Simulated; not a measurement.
**What a trial cell of Li₂HfO₃ relaxes into**

All numbers below come from DFT PBE, scalar-relativistic, plane waves, PAW. Cutoff 420 eV, Gaussian smearing, Γ-centred meshes. Cell and atoms relax first on a coarse mesh and then on a finer one. In between, the cell is made exact in the group found at 0.06 Å. In metals the finer mesh still leaves noise of several meV/atom or more. The steps can't lower the symmetry of their start. No spin polarisation.

The cell of Li₂HfO₃ is invented: random cell by space group and Wyckoff sites (P6/mmm, No. 191). Lengths were set from tabulated atomic sizes, so they are only a guess.

```cif
data_structure
_symmetry_space_group_name_H-M 'P6/mmm'
_symmetry_Int_Tables_number 191
_cell_length_a 4.8839
_cell_length_b 4.8839
_cell_length_c 3.4819
_cell_angle_alpha 90.000
_cell_angle_beta 90.000
_cell_angle_gamma 120.000
_cell_volume 71.92
loop_
_atom_site_label
_atom_site_type_symbol
_atom_site_symmetry_multiplicity
_atom_site_Wyckoff_symbol
_atom_site_fract_x
_atom_site_fract_y
_atom_site_fract_z
_atom_site_occupancy
Li1 Li 2 d 0.33333 0.66667 0.50000 1
Hf1 Hf 1 b 0.00000 0.00000 0.50000 1
O1 O 3 g 0.50000 0.00000 0.50000 1
```

Energies over the elements count from the elements' standard structures at the same level (O₂ as a molecule), with no fitted energy shifts.

Problem. What does it relax into?

Solution. The symmetry stays P6/mmm (No. 191). The volume per atom grows by 16.5 %, from 12.0 to 14.0 Å³. The shortest distance goes from 1.41 Å (Li–O) to 1.57 Å (Li–O). The ratio c/a of the conventional cell changes by a factor of 0.85. The energy falls by about 0.33 eV/atom (the start's value is from the coarse mesh). Conventional cell: a = 5.427 Å, c = 3.285 Å. Li has 3 O at 1.57 Å, 3 Hf at 3.13 Å and 5 Li at 3.13–3.29 Å; Hf is surrounded by 6 O at 2.71 Å, 6 Li at 3.13 Å and 2 Hf at 3.29 Å; O is surrounded by 2 Li at 1.57 Å, 2 Hf at 2.71 Å and 4 O at 2.71 Å.

```cif
data_structure
_symmetry_space_group_name_H-M 'P 1'
_symmetry_Int_Tables_number 1
_cell_length_a 5.4272
_cell_length_b 5.4272
_cell_length_c 3.2853
_cell_angle_alpha 90.000
_cell_angle_beta 90.000
_cell_angle_gamma 120.000
_cell_volume 83.80
loop_
_atom_site_label
_atom_site_type_symbol
_atom_site_fract_x
_atom_site_fract_y
_atom_site_fract_z
_atom_site_occupancy
Li1 Li 0.33333 0.66667 0.50000 1
Li2 Li 0.66667 0.33333 0.50000 1
Hf1 Hf 0.00000 0.00000 0.50000 1
O1 O 0.50000 0.00000 0.50000 1
O2 O 0.00000 0.50000 0.50000 1
O3 O 0.50000 0.50000 0.50000 1
```

Problem. How does it come out in energy, and is it a metal?

Solution. The formation energy is −0.56 eV/atom and the gap on the 12×12×12 mesh of the 6-atom cell is 0 eV (a metal).

The last run used Gaussian smearing of 0.10 eV. These runs have no spin–orbit coupling, which can matter for Hf. Symmetry constrained the relaxation, so the result can be a saddle point. In all, the 3 runs took 2 min on 1 thread of Intel(R) Xeon(R) Platinum 8488C (Sapphire Rapids), on a shared host. Another cell of Li2HfO3 relaxed alike, in R-3m, lies 1.95 eV/atom lower, so this cell isn't the stable form at this level.
